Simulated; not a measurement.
# HgO: how the settings move a single-point run

Aim: see which settings change the result for HgO, by how much, and at what cost. The cell is built on a prototype (rocksalt) and needn't be the phase found in nature.

Program: an electronic-structure code. Level of theory: reference: DFT, HSE06, plane waves, PAW. These are calculated values, not measurements.

1 further run of the same task is left out (for a known fault of the program).

### 1 The starting structure

It takes space group Fm-3m (No. 225, cubic). The conventional cell has a = 4.857 Å, b = 4.857 Å, c = 4.857 Å, α = 90.00°, β = 90.00°, γ = 90.00°. Hg (site symmetry m-3m) is surrounded by 6 O at 2.43 Å. Around O (site symmetry m-3m) lie 6 Hg at 2.43 Å.

Coordinates:

```cif
data_structure
_symmetry_space_group_name_H-M 'P 1'
_symmetry_Int_Tables_number 1
_cell_length_a 3.4342
_cell_length_b 3.4342
_cell_length_c 3.4342
_cell_angle_alpha 60.000
_cell_angle_beta 60.000
_cell_angle_gamma 60.000
_cell_volume 28.64
loop_
_atom_site_label
_atom_site_type_symbol
_atom_site_fract_x
_atom_site_fract_y
_atom_site_fract_z
_atom_site_occupancy
Hg1 Hg 0.00000 0.00000 0.00000 1
O1 O 0.50000 0.50000 0.50000 1
```

### 2 Reference

input.yaml reads:

```yaml
crystal:
  lattice:
    - [0.0, 2.4283474775, 2.4283474775]
    - [2.4283474775, 0.0, 2.4283474775]
    - [2.4283474775, 2.4283474775, 0.0]
  atoms:
    - { symbol: Hg, position: [0.0, 0.0, 0.0] }
    - { symbol: O, position: [0.5, 0.5, 0.5] }
kpoints:
  mp_grid: { grid: [4, 4, 4] }
hamiltonian:
  xc: hse06
scf:
  occupations: { method: fermi_dirac, width: 0.02 }
  n_extra_bands: 4
output:
  forces: true
  stress: true
  eigenvalues: true
```

Launch:

```bash
$ dft run input.yaml --threads 4 --pin off --max-ram 3686MiB --backend cpu --events-out ev --progress --plain --runs-dir out
```

Standard output, shortened:

```text
Warning: output.stress: scf.convergence.dr2_threshold = 1e-7 eV (the SCF's general default) is looser than the 2e-10 eV advised for a printed stress (1e-10 eV for each atom of the cell: 2). What an SCF threshold leaves in a stress goes as its square root, and in the free energy as the [...]
Warning: output.stress: scf.exx.energy_threshold = 1e-6 eV is looser than the 2e-8 eV advised for a stress under a hybrid functional (1e-8 eV for each atom of the cell: 2). Every SCF of the exchange loop can meet its threshold on dr2 while the loop round them stops early: no threshold on [...]
Warning: RAYON_NUM_THREADS=4 ignored (pool sized by the plan → 4); use --threads N
scf.n_extra_bands = 4 over 13 filled bands (N_el = 26.0): the run solves 17 bands
[...]
Pseudopotentials: kind: paw
Pseudopotential: Hg, paw, valence charge 20, recommended cutoff 420 eV (normal), Hg.paw
Pseudopotential: O, paw, valence charge 6, recommended cutoff 420 eV (normal), O.paw
Functional definition: HSE06
[...]
Crystal: 2 atoms, lattice volume = 28.639 Å³
Basis set: ecut = 420 eV, 537 PW (Γ), exchange–correlation on 48×48×48 points (8 copies of the dense FFT grid, shifted against one another)
Bands: 17, of which v1, the nominal top of the filled ones, is band 13 counted from 1 (12 counted from 0)
Symmetry: 48 space group operations
Space group: Fm-3m (ITA 225), of the structure as read, at distance tolerance 3.1e-5 Å
k-points: 8 of 64
[...]
SCF iter   1: F=—  HF=-14378.622926 eV  |F-HF|=—  |Δ(HF+E_count)|=         —  Δρ=5.09e-3  dr2=7.83e-3  ethr=1.77e-3  ⟨swp⟩=8.1  Hψ=574  notcnv=0
[...]
Frozen-core exchange: fock
[...]
SCF 2 stopped early in 5 iterations: F = -14381.467749 eV  dr2 = 6.62e-7
hybrid outer 1: dexx = +1.635e-2 eV, tail = 3.99e-5 eV
[...]
Frozen-core exchange: fock
[...]
SCF iter   4: F=-14381.467707 eV  HF=-14381.467707 eV  |F-HF|=6.90e-9  |Δ(HF+E_count)|=   6.60e-9  Δρ=5.58e-6  dr2=7.80e-9  ethr=9.25e-11  ⟨swp⟩=3.4  Hψ=302  notcnv=0
[...]
hybrid outer 2: dexx = +3.771e-7 eV, tail = 3.76e-8 eV, Δε = 2.17e-3 eV (about 7.15e-5 eV left of the loop's levels)
hybrid SCF converged: 2 outer / 9 inner (+6 warm-up), last move |dexx| = 3.77e-7 eV, tail = 3.76e-8 eV
Stability not checked: this state was not tested for a lower state beside it, because the functional holds exact exchange (a hybrid, or Hartree-Fock), whose exchange loop this test does not read (fock_operator; see scf.lower_state_search)
Free energy (F): -14381.467707 eV
Frozen-core exchange: fock
[...]
E sigma→0 (E₀):  -14381.466751 eV
Entropy (-TS):   -0.001911 eV (-0.956 meV/atom)
Fermi energy:    12.462365 eV
[...]
--- Forces (eV/Å), atoms counted from 1 ---
  atom   1  Hg    -0.00000000    -0.00000000    -0.00000000
  atom   2  O      0.00000000    -0.00000000     0.00000000
[...]
--- Stress (GPa, compression-positive) ---
       -0.789757      -0.000000      -0.000000
        0.000000      -0.789757       0.000000
        0.000000       0.000000      -0.789757
  P = ⅓ Tr σ = -0.7898 GPa (-7.898 kbar)
--- Band table (eV; the first three rows and the last of 8) ---
  k-point 0: bands = ["-105.2488", "-52.5168", "-52.5168", "-52.5168", "-7.0110", "5.9863", "5.9863", "5.9863", "6.3552", "6.3552", "10.3714", "10.3714", "10.3714", "10.7438", "27.0883", "31.1680", "31.1680"]
[...]
```

Wall time 3.4 s (4 threads of Arm Neoverse V1, shared host); peak memory 0.49 GiB.

### 3 Variant: exchange pbe, correlation pbe, coeff 0.5, omega 0.1

input.yaml, as its differences from that of step 2:

```diff
@@ -11,3 +11,3 @@
 hamiltonian:
-  xc: hse06
+  xc: { exchange: pbe, correlation: pbe, exx: { coeff: 0.5, omega: 0.1 } }
 scf:
```

Launch:

```bash
$ dft run input.yaml --threads 4 --pin off --max-ram 3686MiB --backend cpu --events-out ev --progress --plain --runs-dir out
```

Standard output, shortened:

```text
Warning: output.stress: scf.convergence.dr2_threshold = 1e-7 eV (the SCF's general default) is looser than the 2e-10 eV advised for a printed stress (1e-10 eV for each atom of the cell: 2). What an SCF threshold leaves in a stress goes as its square root, and in the free energy as the [...]
Warning: output.stress: scf.exx.energy_threshold = 1e-6 eV is looser than the 2e-8 eV advised for a stress under a hybrid functional (1e-8 eV for each atom of the cell: 2). Every SCF of the exchange loop can meet its threshold on dr2 while the loop round them stops early: no threshold on [...]
Warning: RAYON_NUM_THREADS=4 ignored (pool sized by the plan → 4); use --threads N
scf.n_extra_bands = 4 over 13 filled bands (N_el = 26.0): the run solves 17 bands
[...]
Pseudopotentials: kind: paw
Pseudopotential: Hg, paw, valence charge 20, recommended cutoff 420 eV (normal), Hg.paw
Pseudopotential: O, paw, valence charge 6, recommended cutoff 420 eV (normal), O.paw
Functional definition: unnamed
[...]
Crystal: 2 atoms, lattice volume = 28.639 Å³
Basis set: ecut = 420 eV, 537 PW (Γ), exchange–correlation on 48×48×48 points (8 copies of the dense FFT grid, shifted against one another)
[...]
hybrid SCF converged: 5 outer / 24 inner (+6 warm-up), last move |dexx| = 1.23e-9 eV, tail = 5.87e-10 eV
Stability not checked: this state was not tested for a lower state beside it, because the functional holds exact exchange (a hybrid, or Hartree-Fock), whose exchange loop this test does not read (fock_operator; see scf.lower_state_search)
Free energy (F): -14384.610304 eV
Frozen-core exchange: fock
[...]
E sigma→0 (E₀):  -14384.609360 eV
Entropy (-TS):   -0.001886 eV (-0.943 meV/atom)
Fermi energy:    11.153751 eV
[...]
--- Forces (eV/Å), atoms counted from 1 ---
  atom   1  Hg     0.00000000     0.00000000    -0.00000000
  atom   2  O      0.00000000    -0.00000000     0.00000000
[...]
--- Stress (GPa, compression-positive) ---
       -6.392379       0.000000       0.000000
        0.000000      -6.392379      -0.000000
       -0.000000       0.000000      -6.392379
  P = ⅓ Tr σ = -6.3924 GPa (-63.924 kbar)
--- Band table (eV; the first three rows and the last of 8) ---
  k-point 0: bands = ["-110.9449", "-57.0031", "-57.0031", "-57.0031", "-10.0533", "3.8900", "3.8900", "3.8900", "4.2122", "4.2122", "8.9273", "8.9273", "8.9273", "10.7468", "27.8530", "32.2832", "32.2832"]
[...]
```

Wall time 5.8 s (4 threads of Arm Neoverse V1, shared host); peak memory 0.5 GiB.

Total energies don't compare across a change of functional; the pressure goes from -0.8 to -6.4 GPa. At this fixed cell a lower pressure means that this functional prefers a smaller volume than the reference. Cost: 39 SCF cycles against 15, 5.8 s against 3.4 s.

### 4 Changing settings: exchange pbe, correlation pbe, coeff 0.35

input.yaml, as its differences from that of step 2:

```diff
@@ -11,3 +11,3 @@
 hamiltonian:
-  xc: hse06
+  xc: { exchange: pbe, correlation: pbe, exx: { coeff: 0.35 } }
 scf:
```

Launch:

```bash
$ dft run input.yaml --threads 4 --pin off --max-ram 3686MiB --backend cpu --events-out ev --progress --plain --runs-dir out
```

Standard output, shortened:

```text
Warning: output.stress: scf.convergence.dr2_threshold = 1e-7 eV (the SCF's general default) is looser than the 2e-10 eV advised for a printed stress (1e-10 eV for each atom of the cell: 2). What an SCF threshold leaves in a stress goes as its square root, and in the free energy as the [...]
Warning: output.stress: scf.exx.energy_threshold = 1e-6 eV is looser than the 2e-8 eV advised for a stress under a hybrid functional (1e-8 eV for each atom of the cell: 2). Every SCF of the exchange loop can meet its threshold on dr2 while the loop round them stops early: no threshold on [...]
Warning: RAYON_NUM_THREADS=4 ignored (pool sized by the plan → 4); use --threads N
scf.n_extra_bands = 4 over 13 filled bands (N_el = 26.0): the run solves 17 bands
[...]
Pseudopotentials: kind: paw
Pseudopotential: Hg, paw, valence charge 20, recommended cutoff 420 eV (normal), Hg.paw
Pseudopotential: O, paw, valence charge 6, recommended cutoff 420 eV (normal), O.paw
Functional definition: unnamed
[...]
Crystal: 2 atoms, lattice volume = 28.639 Å³
Basis set: ecut = 420 eV, 537 PW (Γ), exchange–correlation on 48×48×48 points (8 copies of the dense FFT grid, shifted against one another)
[...]
hybrid outer 3: dexx = +1.516e-5 eV, tail = 6.06e-8 eV, Δε = 2.43e-2 eV (about 4.95e-4 eV left of the loop's levels)
hybrid SCF converged: 3 outer / 18 inner (+6 warm-up), last move |dexx| = 1.52e-5 eV, tail = 6.06e-8 eV
Stability not checked: this state was not tested for a lower state beside it, because the functional holds exact exchange (a hybrid, or Hartree-Fock), whose exchange loop this test does not read (fock_operator; see scf.lower_state_search)
Free energy (F): -14378.725882 eV
Frozen-core exchange: fock
[...]
E sigma→0 (E₀):  -14378.724940 eV
Entropy (-TS):   -0.001884 eV (-0.942 meV/atom)
Fermi energy:    11.647437 eV
[...]
--- Forces (eV/Å), atoms counted from 1 ---
  atom   1  Hg    -0.00000000     0.00000000    -0.00000000
  atom   2  O      0.00000000    -0.00000000    -0.00000000
[...]
--- Stress (GPa, compression-positive) ---
       -3.015318      -0.000000       0.000000
       -0.000000      -3.015318       0.000000
       -0.000000       0.000000      -3.015318
  P = ⅓ Tr σ = -3.0153 GPa (-30.153 kbar)
--- Band table (eV; the first three rows and the last of 8) ---
  k-point 0: bands = ["-107.9056", "-54.7028", "-54.7028", "-54.7028", "-8.6207", "4.7522", "4.7522", "4.7522", "5.1042", "5.1042", "9.4303", "9.4303", "9.4303", "10.4126", "27.7625", "32.0691", "32.0691"]
[...]
```

It took 3.6 s on 4 threads of Arm Neoverse V1, shared host; peak memory 0.49 GiB.

A change of functional puts the total energy on another scale; the pressure goes from -0.8 to -3.0 GPa. At this fixed cell a lower pressure means that this functional prefers a smaller volume than the reference.

### 5 Variant: exchange pbe, correlation pbe, coeff 0.15, omega 0.1

input.yaml, as its differences from that of step 2:

```diff
@@ -11,3 +11,3 @@
 hamiltonian:
-  xc: hse06
+  xc: { exchange: pbe, correlation: pbe, exx: { coeff: 0.15, omega: 0.1 } }
 scf:
```

Launch:

```bash
$ dft run input.yaml --threads 4 --pin off --max-ram 3686MiB --backend cpu --events-out ev --progress --plain --runs-dir out
```

Standard output, shortened:

```text
Warning: output.stress: scf.convergence.dr2_threshold = 1e-7 eV (the SCF's general default) is looser than the 2e-10 eV advised for a printed stress (1e-10 eV for each atom of the cell: 2). What an SCF threshold leaves in a stress goes as its square root, and in the free energy as the [...]
Warning: output.stress: scf.exx.energy_threshold = 1e-6 eV is looser than the 2e-8 eV advised for a stress under a hybrid functional (1e-8 eV for each atom of the cell: 2). Every SCF of the exchange loop can meet its threshold on dr2 while the loop round them stops early: no threshold on [...]
Warning: RAYON_NUM_THREADS=4 ignored (pool sized by the plan → 4); use --threads N
scf.n_extra_bands = 4 over 13 filled bands (N_el = 26.0): the run solves 17 bands
[...]
Pseudopotentials: kind: paw
Pseudopotential: Hg, paw, valence charge 20, recommended cutoff 420 eV (normal), Hg.paw
Pseudopotential: O, paw, valence charge 6, recommended cutoff 420 eV (normal), O.paw
Functional definition: unnamed
[...]
Crystal: 2 atoms, lattice volume = 28.639 Å³
Basis set: ecut = 420 eV, 537 PW (Γ), exchange–correlation on 48×48×48 points (8 copies of the dense FFT grid, shifted against one another)
[...]
hybrid outer 2: dexx = +1.698e-7 eV, tail = 4.46e-9 eV, Δε = 2.52e-3 eV (about 5.51e-5 eV left of the loop's levels)
hybrid SCF converged: 2 outer / 11 inner (+6 warm-up), last move |dexx| = 1.70e-7 eV, tail = 4.46e-9 eV
Stability not checked: this state was not tested for a lower state beside it, because the functional holds exact exchange (a hybrid, or Hartree-Fock), whose exchange loop this test does not read (fock_operator; see scf.lower_state_search)
Free energy (F): -14380.314898 eV
Frozen-core exchange: fock
[...]
E sigma→0 (E₀):  -14380.313944 eV
Entropy (-TS):   -0.001907 eV (-0.954 meV/atom)
Fermi energy:    12.729920 eV
[...]
--- Forces (eV/Å), atoms counted from 1 ---
  atom   1  Hg    -0.00000000    -0.00000000     0.00000000
  atom   2  O      0.00000000     0.00000000     0.00000000
[...]
--- Stress (GPa, compression-positive) ---
        1.347008       0.000000       0.000000
        0.000000       1.347008       0.000000
       -0.000000       0.000000       1.347008
  P = ⅓ Tr σ = 1.3470 GPa (13.470 kbar)
--- Band table (eV; the first three rows and the last of 8) ---
  k-point 0: bands = ["-103.2778", "-51.0392", "-51.0392", "-51.0392", "-6.1069", "6.5133", "6.5133", "6.5133", "6.8981", "6.8981", "10.6567", "10.6639", "10.6639", "10.6639", "26.9944", "30.8215", "30.8215"]
[...]
```

Run time: 3.2 s. Hardware: 4 threads of Arm Neoverse V1, shared host; peak memory 0.48 GiB.

After a change of functional the difference of the totals has no physical meaning; the pressure goes from -0.8 to 1.3 GPa. At this fixed cell a higher pressure means that this functional prefers a larger volume than the reference.

### 6 Changed: exchange pbe, correlation pbe, coeff 0.3

input.yaml, as its differences from that of step 2:

```diff
@@ -11,3 +11,3 @@
 hamiltonian:
-  xc: hse06
+  xc: { exchange: pbe, correlation: pbe, exx: { coeff: 0.3 } }
 scf:
```

Launch:

```bash
$ dft run input.yaml --threads 4 --pin off --max-ram 3686MiB --backend cpu --events-out ev --progress --plain --runs-dir out
```

Standard output, shortened:

```text
Warning: output.stress: scf.convergence.dr2_threshold = 1e-7 eV (the SCF's general default) is looser than the 2e-10 eV advised for a printed stress (1e-10 eV for each atom of the cell: 2). What an SCF threshold leaves in a stress goes as its square root, and in the free energy as the [...]
Warning: output.stress: scf.exx.energy_threshold = 1e-6 eV is looser than the 2e-8 eV advised for a stress under a hybrid functional (1e-8 eV for each atom of the cell: 2). Every SCF of the exchange loop can meet its threshold on dr2 while the loop round them stops early: no threshold on [...]
Warning: RAYON_NUM_THREADS=4 ignored (pool sized by the plan → 4); use --threads N
scf.n_extra_bands = 4 over 13 filled bands (N_el = 26.0): the run solves 17 bands
[...]
Pseudopotentials: kind: paw
Pseudopotential: Hg, paw, valence charge 20, recommended cutoff 420 eV (normal), Hg.paw
Pseudopotential: O, paw, valence charge 6, recommended cutoff 420 eV (normal), O.paw
Functional definition: unnamed
[...]
Crystal: 2 atoms, lattice volume = 28.639 Å³
Basis set: ecut = 420 eV, 537 PW (Γ), exchange–correlation on 48×48×48 points (8 copies of the dense FFT grid, shifted against one another)
[...]
hybrid outer 3: dexx = +6.744e-6 eV, tail = 2.33e-8 eV, Δε = 1.66e-2 eV (about 2.83e-4 eV left of the loop's levels)
hybrid SCF converged: 3 outer / 18 inner (+6 warm-up), last move |dexx| = 6.74e-6 eV, tail = 2.33e-8 eV
Stability not checked: this state was not tested for a lower state beside it, because the functional holds exact exchange (a hybrid, or Hartree-Fock), whose exchange loop this test does not read (fock_operator; see scf.lower_state_search)
Free energy (F): -14378.681652 eV
Frozen-core exchange: fock
[...]
E sigma→0 (E₀):  -14378.680710 eV
Entropy (-TS):   -0.001885 eV (-0.942 meV/atom)
Fermi energy:    11.901874 eV
[...]
--- Forces (eV/Å), atoms counted from 1 ---
  atom   1  Hg    -0.00000000    -0.00000000    -0.00000000
  atom   2  O      0.00000000    -0.00000000    -0.00000000
[...]
--- Stress (GPa, compression-positive) ---
       -1.941555      -0.000000       0.000000
       -0.000000      -1.941555       0.000000
       -0.000000      -0.000000      -1.941555
  P = ⅓ Tr σ = -1.9416 GPa (-19.416 kbar)
--- Band table (eV; the first three rows and the last of 8) ---
  k-point 0: bands = ["-106.7752", "-53.8135", "-53.8135", "-53.8135", "-8.0191", "5.1655", "5.1655", "5.1655", "5.5266", "5.5266", "9.7166", "9.7166", "9.7166", "10.4342", "27.6007", "31.8586", "31.8586"]
[...]
```

Run time: 3.5 s. Hardware: 4 threads of Arm Neoverse V1, shared host; peak memory 0.49 GiB.

Total energies don't compare across a change of functional; the pressure goes from -0.8 to -1.9 GPa. At this fixed cell a lower pressure means that this functional prefers a smaller volume than the reference.

### 7 All runs together

```
                                                    run     ending   energy change  pressure (GPa)  gap (eV)  force (eV/Å)  cycles   time
                                              reference  converged               -            -0.8      0.00          0.00      15  3.4 s
 1: exchange pbe, correlation pbe, coeff 0.5, omega 0.1  converged  not comparable            -6.4      0.00          0.00      39  5.8 s
           2: exchange pbe, correlation pbe, coeff 0.35  converged  not comparable            -3.0      0.00          0.00      24  3.6 s
3: exchange pbe, correlation pbe, coeff 0.15, omega 0.1  converged  not comparable             1.3      0.00          0.00      17  3.2 s
            4: exchange pbe, correlation pbe, coeff 0.3  converged  not comparable            -1.9      0.00          0.00      24  3.5 s
```

Residual by cycle in the longest SCF loop of each run; runs are numbered as in the table. The quantity is the density residual dr2, in eV.

```
cycle  reference   run 1   run 2    run 3    run 4
    1    0.00783  2.2e-5  8.2e-5   0.0138   3.2e-5
    2     5.5e-4  5.1e-6  7.0e-6  0.00306   4.6e-6
    3     2.8e-5  5.0e-6  6.9e-6  0.00169   2.6e-6
    4     4.9e-7  2.8e-6  8.0e-6   4.8e-4   5.3e-8
    5     4.0e-9  9.9e-8  7.7e-8   2.1e-4   3.9e-8
    6    2.2e-10  9.5e-8  7.1e-8   6.5e-6   3.8e-8
    7          -  4.8e-8  1.3e-7   4.4e-6   2.3e-8
    8          -  3.9e-9  1.2e-9        -  6.5e-10
```

**Reading.** The totals of these runs aren't set against each other here.
